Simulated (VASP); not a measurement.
VASP inputs for ZrS2 (1T (CdI2) bulk)

INCAR

```
LREAL = .FALSE.
LELF = .TRUE.
LWAVE = .FALSE.
IBRION = -1
ENCUT = 520
LASPH = .TRUE.
ISIF = 2
SIGMA = 0.02
EDIFF = 1E-7
ISMEAR = -1
GGA = PE
NELM = 120
NBANDS = 19
NSW = 0
LCHARG = .TRUE.
PREC = Accurate
```

KPOINTS

```
KPOINTS created by Atomic Simulation Environment
0
Gamma
12 12 4
0 0 0
```

KPOINTS_OPT

```
special points
7
Reciprocal
0.0000000000 0.0000000000 0.0000000000 1
0.5000000000 0.0000000000 0.0000000000 1
0.3333333333 0.3333333333 0.0000000000 1
0.0000000000 0.0000000000 0.5000000000 1
0.5000000000 0.0000000000 0.5000000000 1
0.3333333333 0.3333333333 0.5000000000 1
0.0000000000 0.0833333333 0.0000000000 1
```

POSCAR

```
Zr S
 1.0000000000000000
     3.6743990824567114   -0.0000000000291475    0.0000000000000000
    -1.8371995412031135    3.1821229490643184    0.0000000000000000
     0.0000000000000000    0.0000000000000000    5.8568562771081467
 Zr  S
   1   2
Cartesian
  0.0000000000000000 -0.0000000000000000 -0.0000000000000000
  0.0000000000168281  2.1214152993664959  1.4421481278887305
  1.8371995412367694  1.0607076496686745  4.4147081492194165
```

VASP ran with the recommended PBE PAW datasets (24 valence electrons in the cell).

**Question.** Predict the results.

**Answer.** gap between bands v and c 0.88 eV; least direct gap 1.51 eV; pressure 1.3 GPa; largest force 0.05 eV/Å.

Band v is the last that the valence electrons fill when counted band by band, and c is the next. Levels in eV from the top of v:

| point | v−1 | v | c | c+1 |
| --- | --- | --- | --- | --- |
| Γ | -0.17 | -0.01 | 1.50 | 1.50 |
| M | -1.90 | -1.32 | 1.06 | 3.19 |
| K | -2.14 | -1.48 | 2.12 | 3.12 |
| A | -0.32 | -0.32 | 1.46 | 1.46 |
| L | -1.04 | -0.82 | 0.88 | 3.18 |
| H | -1.85 | -1.85 | 2.24 | 2.81 |

Cost: the PBE single point behind this (3 atoms in its input) took 35 s of wall time on one MPI rank of Intel Xeon 6975P-C. Launch command: `mpirun -np 1 vasp_std`. The host was shared with other jobs, which can slow a run.
